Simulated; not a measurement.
Input deck for the program, then the block of the output on the nuclei.

The cell is a COD entry, its atoms then relaxed with PBE in this cell.

```yaml
crystal:
  lattice:
    - [2.6059990464, 1.5045742509, 4.78533]
    - [-2.6059990464, 1.5045742509, 4.78533]
    - [0.0, -3.0091485019, 4.78533]
  atoms:
    - { symbol: Li, position: [0.3564845615, 0.3564845615, 0.3564845615] }
    - { symbol: Li, position: [0.6435154385, 0.6435154385, 0.6435154385] }
    - { symbol: Nb, position: [0.1439510895, 0.1439510895, 0.1439510895] }
    - { symbol: Nb, position: [0.8560489105, 0.8560489105, 0.8560489105] }
    - { symbol: O, position: [0.5618131452, 0.9551681648, 0.2162629037] }
    - { symbol: O, position: [0.2162629037, 0.5618131452, 0.9551681648] }
    - { symbol: O, position: [0.9551681648, 0.2162629037, 0.5618131452] }
    - { symbol: O, position: [0.4381868548, 0.0448318352, 0.7837370963] }
    - { symbol: O, position: [0.7837370963, 0.4381868548, 0.0448318352] }
    - { symbol: O, position: [0.0448318352, 0.7837370963, 0.4381868548] }
kpoints:
  mp_grid: { grid: [7, 7, 7] }
scf:
  occupations: { method: fermi_dirac, width: 0.02 }
hamiltonian:
  xc: r2scan
  pseudopotentials: { kind: paw }
output:
  forces: true
  stress: true
  populations: true
  efg:
    quadrupole_moments_barn: { Li: -0.0401, Nb: -0.32, O: -0.02558 }
    contact_densities: true
  write_density: true
  write_potential: true
  elf: true
  volumetric_format: npy
```

```sh
dft run input.yaml --threads 4 --pin off --max-ram 8192MiB --backend cpu --events-out ev --progress --plain --runs-dir out
```

Of the output, the block on the nuclei alone is shown; the set-up, the SCF iterations, energies, forces and stress are cut. One atom of each set with nearly equal values is shown.

```
--- PAW observables at the nuclei: V_zz in 10²¹ V/m², potentials from the cell's mean, atoms counted from 1 ---
  atom   1  Li V_zz =    +0.044587   η = 0.0000   by run symmetry: allowed   C_q = -0.0432 MHz
            electrostatic potential = -171.676304 V   contact ρ = 93.897065 e/Å³
  atom   3  Nb V_zz =    +7.560137   η = 0.0000   by run symmetry: allowed   C_q = -58.4971 MHz
            electrostatic potential = -6131.349835 V   contact ρ = 540543.350961 e/Å³
  atom   5  O  V_zz =    +1.825442   η = 0.7070   by run symmetry: allowed   C_q = -1.1291 MHz
            electrostatic potential = -623.302723 V   contact ρ = 2152.876048 e/Å³
```

The run took 9.2 s of wall time (32 s of CPU time) and 1 GiB at its peak, on 4 threads of Intel Xeon Platinum 8488C (Sapphire Rapids) (x86_64; 16 cores open to the job, memory cap 8.0 GiB, no GPU), a shared host with a load of 0.3 a core.

The largest force is 0.3 eV/Å, so the atoms aren't at the calculated equilibrium and relaxing them would move these values. Without spin–orbit coupling (the program notes it for Nb) the gradients can shift by some per cent, and by up to a factor of two, as the program warns.
